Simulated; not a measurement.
## LaTiO3 in the perovskite structure

Method: r²SCAN, scalar-relativistic; collinear spin; PAW, 500 eV, Γ-centred 8×8×8 mesh, 0.05 eV Gaussian smearing. The datasets are the program's generated set soft_2.

```yaml
crystal:
  lattice:
    - [3.93258, 0.00000, 0.00000]
    - [0.00000, 3.93258, 0.00000]
    - [0.00000, 0.00000, 3.93258]
  atoms:
    - { symbol: La, position: [0.00000, 0.00000, 0.00000] }
    - { symbol: Ti, position: [0.50000, 0.50000, 0.50000] }
    - { symbol: O, position: [0.00000, 0.50000, 0.50000] }
    - { symbol: O, position: [0.50000, 0.50000, 0.00000] }
    - { symbol: O, position: [0.50000, 0.00000, 0.50000] }
```

The start was a prototype's sites filled with these elements; the Crystallography Open Database holds the compound in this structure. The ideal cubic cell shuts out tilts of the octahedra, which such structures often take.

Magnetic state: non-magnetic, site spin moments none.

Cell and atoms are those of this level's equilibrium.

The cell has space group Pm-3m (read at 0.01 Å). In it the stress is 0.00, 0.00, 0.00, 0.00, 0.00, 0.00 GPa and the largest force component 0.000 eV/Å. Each change below starts from this cell, without further relaxation. Stress is in GPa, positive in compression, in the order xx, yy, zz, yz, xz, xy; energies are counted from the cell above and are free energies with the smearing's entropy, which match forces and stress in a metal.

Task: What happens when atom 5 (O) is moved by 0.08 Å along y?

Result: The energy changes by 62.6 meV per cell, and the force on it along the shift is -1.580 eV/Å (−F/u = 19.76 eV/Å²). Stress: 0.31, 1.19, 0.31, 0.00, 0.00, 0.00.
| atom | Fx (eV/Å) | Fy | Fz |
| --- | --- | --- | --- |
| La1 | 0.000 | 0.066 | 0.000 |
| Ti2 | 0.000 | 0.944 | 0.000 |
| O3 | 0.000 | 0.285 | 0.000 |
| O4 | 0.000 | 0.285 | 0.000 |
| O5 | 0.000 | -1.580 | 0.000 |
In a harmonic crystal the energy would rise by −½F·u = ½ × 19.76 × 0.08² eV = 63.2 meV, which matches.

Task: What stress follows from an engineering strain of 3 % in xx, atoms carried along?

Result: -8.82, -3.56, -3.56, 0.00, 0.00, 0.00 GPa; the energy changes by 50.5 meV per cell.
The change of the stress over the strain gives a clamped-atom stiffness of about 294 GPa for this component, a secant value that lies under the elastic constant in tension and over it in compression, by several per cent for each per cent of strain.
In a harmonic crystal the energy would rise by V(½Cε² − σ₀ε), with σ₀ the stress of the unstrained cell, = 50.2 meV, which matches.

Task: All atoms and the cell are disturbed at random:
```xyz
5
Lattice="3.9209 0.0596 0.0583 0.0596 3.8799 -0.0506 0.0583 -0.0506 3.9293" Properties=species:S:1:pos:R:3 pbc="T T T"
La    0.0082    0.0550    0.0415
Ti    2.0565    1.8663    1.9219
O     0.0546    1.9300    1.8942
O     1.9886    2.0291   -0.0003
O     1.9502   -0.0471    2.0481
```
Give the energy change, the stress and the forces.

Result: 200.5 meV per cell; stress 3.84, 5.36, 3.50, 1.04, -1.87, -1.52 GPa.
| atom | Fx (eV/Å) | Fy | Fz |
| --- | --- | --- | --- |
| La1 | 0.182 | -0.493 | -0.298 |
| Ti2 | -0.953 | 1.295 | 1.008 |
| O3 | 0.416 | -0.485 | 0.023 |
| O4 | 0.151 | -0.671 | -0.407 |
| O5 | 0.205 | 0.354 | -0.325 |

Spin–orbit coupling, which matters for such heavy elements, is left out. The starting moments died out; a magnetic state reached from other starts isn't excluded. No antiparallel order was tried, and in such compounds it can hold moments and open a gap where a parallel start collapses.

Cost: 4 timed runs behind this (r2SCAN single point; inputs of 5 atoms) took 22 s to 2 min of wall time each, on 4 threads of Arm Neoverse V1. Launch command: `dft run input.yaml --threads 4 --pin off --max-ram 8192MiB --backend cpu --events-out ev --progress --plain --runs-dir out`. The hosts were shared with other jobs. The program was a development build.
